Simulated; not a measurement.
Structure optimisation: cobalt, dhcp

These are results of an electronic-structure code, DFT, PBEsol, plane waves (420 eV) with PAW, scalar-relativistic, not measurements. (PAW data from PBE, frozen cores regenerated.)

k-point mesh 14×14×4, Fermi-Dirac smearing 0.1 eV, no spin polarisation. Cell and atoms relax.

Starting structure:

```
CELL_PARAMETERS angstrom
2.50188 0.00000 0.00000
-1.25094 2.16670 0.00000
0.00000 0.00000 8.17115
ATOMIC_POSITIONS crystal
Co 0.00000 0.00000 0.00000
Co 0.00000 0.00000 0.50000
Co 0.33333 0.66667 0.25000
Co 0.66667 0.33333 0.75000
```

Q: The pressure at the start is -24.1 GPa. By how much does the volume change?

A: From 11.07 to 9.92 Å³ per atom, -10.4 %. The final cell has a = 2.414 Å, c = 7.859 Å (c/a = 3.255).

Q: How much energy does the relaxation gain?

A: 96.8 meV per atom.

Path of the relaxation (the plane waves are chosen anew near the end, which can shift the energy a little):

| step | E − E(final) (meV/atom) | V (Å³/atom) | P (GPa) | max force (eV/Å) |
| --- | --- | --- | --- | --- |
| 0 | 96.79 | 11.074 | -24.14 | 0.000 |
| 1 | 15.70 | 10.363 | -11.16 | 0.000 |
| 2 | -0.05 | 9.822 | 2.98 | 0.000 |
| 3 | -0.83 | 9.932 | -0.24 | 0.000 |
| 4 | -0.85 | 9.923 | 0.00 | 0.000 |
| 5 | 0.00 | 9.923 | -0.10 | 0.000 |
| 6 | 0.00 | 9.920 | 0.00 | 0.000 |
| 7 | 0.00 | 9.920 | 0.00 | 0.000 |

Spin polarisation is off here; a magnetic state may lie lower.

The PBEsol relaxation behind this (4 atoms in its input) needed 34 s on 2 threads of Intel Xeon Platinum 8375C (Ice Lake). Launch command: `dft run input.yaml --threads 2 --pin off --max-ram 5120MiB --backend cpu --events-out ev --progress --plain --runs-dir out`. The host was shared, so the time is rough. The program was a development build.
